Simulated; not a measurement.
input.yaml

```yaml
crystal:
  lattice:
    - [-4.4365325094, 4.4349636079, 2.4011568196]
    - [4.4349636079, -4.4365325094, 2.4011568196]
    - [4.4802277302, 4.4802277302, -2.4040302657]
  atoms:
    - { symbol: Rb, position: [0.9999685455, 3.14545e-05, 1.0] }
    - { symbol: Rb, position: [0.7500314545, 0.2499685455, 0.5] }
hamiltonian:
  xc: pbe
  pseudopotentials:
    kind: paw
    paw:
      Rb: "pseudopotentials/Rb.paw"
basis:
  ecutwfc: 420
  fft_grid_basis: typed
kpoints:
  mp_grid: { grid: [12, 12, 8], shift: [0, 0, 0] }
magnetization:
  spin_polarized: false
scf:
  occupations: { method: fermi_dirac, width: 0.1 }
```

and its output:

```
Engine: dft, x86_64-unknown-linux-gnu
Pseudopotentials: kind: paw
Pseudopotential: Rb, paw, valence charge 9, recommended cutoff 420 eV (normal) 
Functional definition: PBE
  parameter kappa = 0.804
  parameter beta = 0.06672455060314922
  exchange = pbe_x(kappa = kappa, mu = beta*pi^2/3)
  correlation = pbe_c(beta = beta)
Crystal: 2 atoms, lattice volume = 190.841 Å³
Basis set: ecut = 420 eV, 3673 PW (Γ)
Bands: 13, of which v1, the nominal top of the filled ones, is band 9 counted from 1 (8 counted from 0)
Symmetry: 4 space group operations
Space group: C2/c (ITA 15), of the structure as read, at distance tolerance 5.8e-5 Å
k-points: 320 of 1152
Non-local potential: Rb, projectors of the file, l = 0: 3, l = 1: 2, l = 2: 2
PAW form: soft (Blöchl's): semilocal exchange-correlation on the pseudo side does not see the compensation charge
PAW one-centre angular grid: Rb, 110 points (default); XC on 64 Gauss nodes
Initial density: superposition of atomic densities (neutral atoms: chi_scale 0, normalization atom), corrected by the library's trained network
Initial wavefunctions: pseudopotential atomic-orbital guess
Functional: x = pbe(κ = 0.804, μ = 0.2195149727645171), c = pbe(β = 0.06672455060314922)
SCF iter   1: F=—  HF=-6534.610064 eV  |F-HF|=—  |Δ(HF+E_count)|=         —  Δρ=4.28e-4  dr2=7.91e-4  ethr=1.77e-3  ⟨swp⟩=7.2  Hψ=27728  notcnv=0
SCF iter   2: F=—  HF=-6534.611507 eV  |F-HF|=—  |Δ(HF+E_count)|=   1.44e-3  Δρ=3.22e-4  dr2=5.63e-4  ethr=4.39e-6  ⟨swp⟩=2.9  Hψ=10701  notcnv=0
SCF iter   3: F=—  HF=-6534.611742 eV  |F-HF|=—  |Δ(HF+E_count)|=   2.35e-4  Δρ=1.55e-4  dr2=1.37e-4  ethr=3.13e-6  ⟨swp⟩=1.9  Hψ=4524  notcnv=0
SCF iter   4: F=—  HF=-6534.611780 eV  |F-HF|=—  |Δ(HF+E_count)|=   3.87e-5  Δρ=9.28e-5  dr2=1.16e-5  ethr=7.59e-7  ⟨swp⟩=1.9  Hψ=4625  notcnv=0
SCF iter   5: F=—  HF=-6534.611755 eV  |F-HF|=—  |Δ(HF+E_count)|=   2.55e-5  Δρ=2.34e-5  dr2=2.15e-6  ethr=6.45e-8  ⟨swp⟩=3.0  Hψ=6929  notcnv=0
SCF iter   6: F=—  HF=-6534.611755 eV  |F-HF|=—  |Δ(HF+E_count)|=   4.42e-7  Δρ=1.37e-5  dr2=6.70e-7  ethr=1.19e-8  ⟨swp⟩=1.8  Hψ=4517  notcnv=0
SCF iter   7: F=—  HF=-6534.611755 eV  |F-HF|=—  |Δ(HF+E_count)|=   7.45e-8  Δρ=6.80e-6  dr2=1.12e-7  ethr=3.72e-9  ⟨swp⟩=1.8  Hψ=4520  notcnv=0
SCF iter   8: F=-6534.611755 eV  HF=-6534.611755 eV  |F-HF|=9.28e-10  |Δ(HF+E_count)|=   2.06e-8  Δρ=2.17e-6  dr2=1.20e-8  ethr=5.56e-10  ⟨swp⟩=2.0  Hψ=6591  notcnv=0
SCF 1 converged in 8 iterations: F = -6534.611755 eV  dr2 = 1.20e-8
SCF converged after 8 iterations
Free energy (F): -6534.611755 eV
Harris-Foulkes:  -6534.611755 eV  (|F-HF|=9.28e-10)
Internal energy: -6534.552345 eV  (E = F + TS)
E sigma→0 (E₀):  -6534.582050 eV
Entropy (-TS):   -0.059410 eV (-29.705 meV/atom)
Fermi energy:    1.762907 eV
--- Per-component energies (eV) ---
  E_band       = -242.864620
  E_kinetic    = 381.320544
  E_local      = -1450.908420  (includes V_loc(G=0)·N_el)
  E_nonlocal   = 347.183607
  E_hartree    = 411.811750
  E_xc         = -258.378218
  E_vxc        = -270.142359  (∫ρ·V_xc dr)
  E_paw        = -5236.040686  (= ΣΔE_a)
  E_vpaw       = -73.944189  (= ΣTr[D̂ρ^β])
  E_aug_tail   = -0.000002  (compensation charges beyond the density's cutoff)
  E_ewald      = -729.540920
  E_smearing   = -0.059410  (= −TS)
  E_closure    = 0.000000  (closes the sum)
  Σ components = -6534.611755   (vs F -6534.611755, Δ=0.00e0)
```

Command:

```sh
dft run input.yaml --threads 1 --pin off --max-ram 3584MiB --backend cpu --events-out ev --progress --plain --runs-dir out
```

On 1 thread of Intel(R) Xeon(R) Platinum 8259CL CPU @ 2.50GHz (Skylake/Cascade Lake) (shared host) this took about 35 s of wall time and 35 s of CPU time.
